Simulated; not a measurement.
Input

```yaml
crystal:
  lattice:
    - [0.0, 5.1979609271, 5.1979609271]
    - [5.1979609271, 0.0, 5.1979609271]
    - [5.1979609271, 5.1979609271, 0.0]
  atoms:
    - { symbol: Rb, position: [0.125, 0.125, 0.125] }
    - { symbol: Rb, position: [0.875, 0.875, 0.875] }
hamiltonian:
  xc: pbe
  pseudopotentials:
    kind: paw
    paw:
      Rb: "pseudopotentials/Rb.paw"
basis:
  ecutwfc: 420
  fft_grid_basis: typed
kpoints:
  mp_grid: { grid: [9, 9, 9], shift: [0, 0, 0] }
magnetization:
  spin_polarized: false
scf:
  occupations: { method: fermi_dirac, width: 0.1 }
output:
  write_density: true
  write_potential: true
  elf: true
  volumetric_format: npy
```

Terminal output

```
Engine: dft, x86_64-unknown-linux-gnu
Pseudopotentials: kind: paw
Pseudopotential: Rb, paw, valence charge 9, recommended cutoff 420 eV (normal) 
Functional definition: PBE
  parameter kappa = 0.804
  parameter beta = 0.06672455060314922
  exchange = pbe_x(kappa = kappa, mu = beta*pi^2/3)
  correlation = pbe_c(beta = beta)
Crystal: 2 atoms, lattice volume = 280.885 Å³
Basis set: ecut = 420 eV, 5577 PW (Γ)
Bands: 13, of which v1, the nominal top of the filled ones, is band 9 counted from 1 (8 counted from 0)
Symmetry: 48 space group operations
Space group: Fd-3m (ITA 227), of the structure as read, at distance tolerance 6.5e-5 Å
k-points: 35 of 729
Non-local potential: Rb, projectors of the file, l = 0: 3, l = 1: 2, l = 2: 2
PAW form: soft (Blöchl's): semilocal exchange-correlation on the pseudo side does not see the compensation charge
PAW one-centre angular grid: Rb, 110 points (default); XC on 64 Gauss nodes
Initial density: superposition of atomic densities (neutral atoms: chi_scale 0, normalization atom), corrected by the library's trained network
Initial wavefunctions: pseudopotential atomic-orbital guess
Functional: x = pbe(κ = 0.804, μ = 0.2195149727645171), c = pbe(β = 0.06672455060314922)
SCF iter   1: F=—  HF=-6534.201312 eV  |F-HF|=—  |Δ(HF+E_count)|=         —  Δρ=3.98e-4  dr2=1.39e-3  ethr=1.77e-3  ⟨swp⟩=7.1  Hψ=2992  notcnv=0
SCF iter   2: F=—  HF=-6534.202643 eV  |F-HF|=—  |Δ(HF+E_count)|=   1.33e-3  Δρ=1.85e-4  dr2=3.87e-4  ethr=7.73e-6  ⟨swp⟩=2.7  Hψ=1106  notcnv=0
SCF iter   3: F=—  HF=-6534.203312 eV  |F-HF|=—  |Δ(HF+E_count)|=   6.68e-4  Δρ=1.18e-4  dr2=2.41e-4  ethr=2.15e-6  ⟨swp⟩=2.0  Hψ=527  notcnv=0
SCF iter   4: F=—  HF=-6534.203564 eV  |F-HF|=—  |Δ(HF+E_count)|=   2.52e-4  Δρ=1.05e-4  dr2=7.54e-5  ethr=1.34e-6  ⟨swp⟩=2.0  Hψ=528  notcnv=0
SCF iter   5: F=—  HF=-6534.203543 eV  |F-HF|=—  |Δ(HF+E_count)|=   2.05e-5  Δρ=5.99e-5  dr2=2.74e-5  ethr=4.19e-7  ⟨swp⟩=2.0  Hψ=494  notcnv=0
SCF iter   6: F=—  HF=-6534.203542 eV  |F-HF|=—  |Δ(HF+E_count)|=   1.59e-6  Δρ=2.75e-5  dr2=6.08e-6  ethr=1.52e-7  ⟨swp⟩=1.9  Hψ=486  notcnv=0
SCF iter   7: F=-6534.203541 eV  HF=-6534.203541 eV  |F-HF|=9.15e-8  |Δ(HF+E_count)|=   5.35e-7  Δρ=4.40e-6  dr2=7.52e-8  ethr=5.56e-10  ⟨swp⟩=4.1  Hψ=2088  notcnv=0
SCF 1 converged in 7 iterations: F = -6534.203541 eV  dr2 = 7.52e-8
SCF converged after 7 iterations
Free energy (F): -6534.203541 eV
Harris-Foulkes:  -6534.203541 eV  (|F-HF|=9.15e-8)
Internal energy: -6534.149705 eV  (E = F + TS)
E sigma→0 (E₀):  -6534.176623 eV
Entropy (-TS):   -0.053836 eV (-26.918 meV/atom)
Fermi energy:    0.536750 eV
--- Per-component energies (eV) ---
  E_band       = -269.606095
  E_kinetic    = 380.436271
  E_local      = -1673.552174  (includes V_loc(G=0)·N_el)
  E_nonlocal   = 347.484507
  E_hartree    = 509.615990
  E_xc         = -257.682100
  E_vxc        = -269.231152  (∫ρ·V_xc dr)
  E_paw        = -5236.079959  (= ΣΔE_a)
  E_vpaw       = -73.967350  (= ΣTr[D̂ρ^β])
  E_aug_tail   = -0.000002  (compensation charges beyond the density's cutoff)
  E_ewald      = -604.372237
  E_smearing   = -0.053836  (= −TS)
  E_closure    = -0.000000  (closes the sum)
  Σ components = -6534.203541   (vs F -6534.203541, Δ=0.00e0)
--- Band table (eV; the first three rows and the last of 35) ---
  k-point 0: bands = ["-28.7837", "-28.7716", "-12.8985", "-12.8985", "-12.8985", "-12.8225", "-12.8225", "-12.8225", "-0.9597", "2.5684", "2.5684", "2.5684", "2.7779"]
  k-point 1: bands = ["-28.7834", "-28.7718", "-12.8995", "-12.8995", "-12.8982", "-12.8230", "-12.8215", "-12.8215", "-0.9007", "2.2650", "2.5200", "2.5200", "2.7805"]
  k-point 2: bands = ["-28.7827", "-28.7726", "-12.9019", "-12.9019", "-12.8974", "-12.8243", "-12.8192", "-12.8192", "-0.7271", "1.6973", "2.4346", "2.4346", "2.6568"]
  k-point 34: bands = ["-28.7784", "-28.7768", "-12.9147", "-12.9130", "-12.8680", "-12.8545", "-12.8084", "-12.8068", "0.4502", "0.8802", "1.1594", "1.3151", "2.8076"]
```

Command:

```sh
dft run input.yaml --threads 1 --pin off --max-ram 3584MiB --backend cpu --events-out ev --progress --plain --runs-dir out
```

On 1 thread of Intel(R) Xeon(R) Platinum 8259CL CPU @ 2.50GHz (Skylake/Cascade Lake) (shared host) this took about 12 s of wall time and 11 s of CPU time.
